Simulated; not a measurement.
Computed with DFT PBE, scalar-relativistic, plane waves, PAW. Settings: cutoff 420 eV, Γ-centred meshes spaced at most about 0.3 Å⁻¹, and about 0.25 Å⁻¹ or finer for metals (2π included), Gaussian smearing. No spin polarisation in the final relaxations.

These are static total energies at zero pressure. All come from trial cells, and lower structures may exist.

Question: Order these relaxed structures of Be3Zn2Te5 by energy, lowest first, with the energy over the lowest of them.
A.

```xyz
10
Lattice="1.9428 1.1217 16.1753 -1.9428 1.1217 16.1753 0.0000 -2.2433 16.1753" Properties=species:S:1:pos:R:3 pbc="T T T"
Be    0.0000    0.0000    0.0000
Be    0.0000    0.0000    9.7030
Be    0.0000    0.0000   38.8228
Zn    0.0000    0.0000   19.4249
Zn    0.0000    0.0000   29.1010
Te    0.0000    0.0000   33.8305
Te    0.0000    0.0000   14.6954
Te    0.0000    0.0000   43.4381
Te    0.0000    0.0000   24.2629
Te    0.0000    0.0000    5.0877
```

B.

```xyz
10
Lattice="-1.9611 1.9611 13.9021 1.9611 -1.9611 13.9021 1.9611 1.9611 -13.9021" Properties=species:S:1:pos:R:3 pbc="T T T"
Be    0.0000    0.0000   22.1958
Be    0.0000    0.0000    0.0000
Be    0.0000    0.0000    5.6084
Zn    0.0000    0.0000   11.0999
Zn    0.0000    0.0000   16.7043
Te    0.0000    0.0000   24.8637
Te    0.0000    0.0000   13.9021
Te    0.0000    0.0000    2.9405
Te    0.0000    0.0000   19.6393
Te    0.0000    0.0000    8.1649
```

Answer: A (0 meV/atom), B (29 meV/atom). Forms: A Be and Zn ordered on rock salt sites, R-3m; B Be and Zn ordered on rock salt sites, I4/mmm. Counting Te atoms around Be and Zn (those within 1.25 times the shortest such distance or 1.15 times the sum of covalent radii, 1.27 where that leaves under three; the shortest distance is added where it exceeds 1.18 times the sum of covalent radii; a slash parts the counts of unlike sites): A has Be 6, Zn 6; B has Be 6/6 from 2.8 Å, Zn 6.

Spin–orbit coupling, which can matter for Te, is left out. Cells relaxed within their symmetry can be saddle points. Some candidate types were left out of the draw beforehand, so a known form may be missing.

Of two of the runs behind this (PBE cell relaxation; inputs of 10 atoms), the shorter took 2.1 min of wall time and the longer 5.4 min, on 4 threads of AMD EPYC 9R45 (Zen 5) or Arm Neoverse N1. Launch command: `dft run input.yaml --threads 4 --pin off --max-ram 8192MiB --backend cpu --events-out ev --progress --plain --runs-dir out`. The hosts were shared, and the program was a development build.
